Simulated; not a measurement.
Here is a calculation.

Contents of input.yaml:

```yaml
crystal:
  lattice:
    - [3.45552284, 0.0, 0.0]
    - [-1.72776142, 2.99257056, 0.0]
    - [0.0, 0.0, 3.37241909]
  atoms:
    - { symbol: Co, position: [0.0, 0.0, 0.0], spin: 2.0 }
    - { symbol: S, position: [0.6666666667, 0.3333333333, 0.5] }
hamiltonian:
  xc: lda
  pseudopotentials: { kind: paw }
magnetization:
  spin_polarized: true
kpoints:
  mp_grid: { grid: [7, 7, 6] }
scf:
  occupations: { method: fermi_dirac, width: 0.05 }
output:
  forces: true
  stress: true
  eigenvalues: true
  write_density: true
  write_potential: true
  elf: true
  volumetric_format: npy
relax:
  f_tol: 0.01
  max_steps: 40
  cell: { stress_tol: 0.05, p_target: 10.0 }
```

Potentials or basis: built-in PAW.

The run is started by

```sh
$ dft run input.yaml --threads 2 --pin off --max-ram 5632MiB --backend cpu --events-out ev --progress --plain --runs-dir out
```

Estimate the site moments.

Co +0.23; S +0.02 μB.

Predict the space group after relaxing (to 0.05 Å).

P-6m2 (No. 187).

Predict the relaxed cell.

a = 3.036 Å, b = 3.036 Å, c = 2.819 Å, α = 90.00°, β = 90.00°, γ = 120.00°.

Final structure:
```xyz
2
Lattice="3.0357 0.0000 0.0000 -1.5178 2.6290 0.0000 0.0000 0.0000 2.8188" Properties=species:S:1:pos:R:3 pbc="T T T"
Co    0.0000    0.0000    0.0000
S     1.5178    0.8763    1.4094
```

Caveat: the starting moments weren't kept.

Run time: the LDA cell relaxation behind this (2 atoms in its input) took 25 s of wall time on 2 threads of Arm Neoverse V2, with a peak memory of 0.32 GiB. The host was shared with other jobs. The program was a development build.
